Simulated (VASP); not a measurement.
TbS:

```
Tb S
1.0
     0.00000    3.02980    3.02980
     3.02980    0.00000    3.02980
     3.02980    3.02980    0.00000
Tb S
1 1
Direct
  0.00000 0.00000 0.00000
  0.25000 0.25000 0.25000
```

The cell comes from a database or a generator and needn't be the stable form of this composition.

Base run:

| Item | Value |
| --- | --- |
| Program | VASP 6.6.1 |
| Functional | LDA |
| Potentials or basis | VASP PAW PBE potentials, release 64 (Tb, S) |
| Cutoff | 520 eV |
| k mesh | 5 × 5 × 5 |
| Occupations | gaussian, width 0.05 eV |
| Spin | collinear spin, ferromagnetic start |
| Starting moments | [6.0, 0.0] μB |
| Fixed moment | 3 μB |
| Hubbard terms | Tb f U = 4 eV |

Its results: pressure 2.0 GPa; net moment 3.00 μB per cell; site moments Tb +3.35; S +0.01 μB.

Problem. The run is repeated on the same cell with these changes: fixed moment from 3 μB to none. What comes out?

Solution. Pressure -1.0 GPa; net moment 6.19 μB per cell; site moments Tb +5.94; S -0.03 μB.

Caveats: the magnetic or orbital state may not be the lowest; the PAW data sets were made with another functional, which shifts forces and pressure a little; the moment is held away from its start (some runs); the total moment is fixed, so each spin has its own Fermi level (some runs).

Run times: of two timed runs behind this (LDA+U single point; inputs of 2 atoms), the shorter needed 44 s of wall time and the longer 96 s, on one MPI rank of Intel Xeon Platinum 8175M (Skylake/Cascade Lake). Launch command: `mpirun -np 1 vasp_std > vasp.out`. The hosts were shared with other jobs.
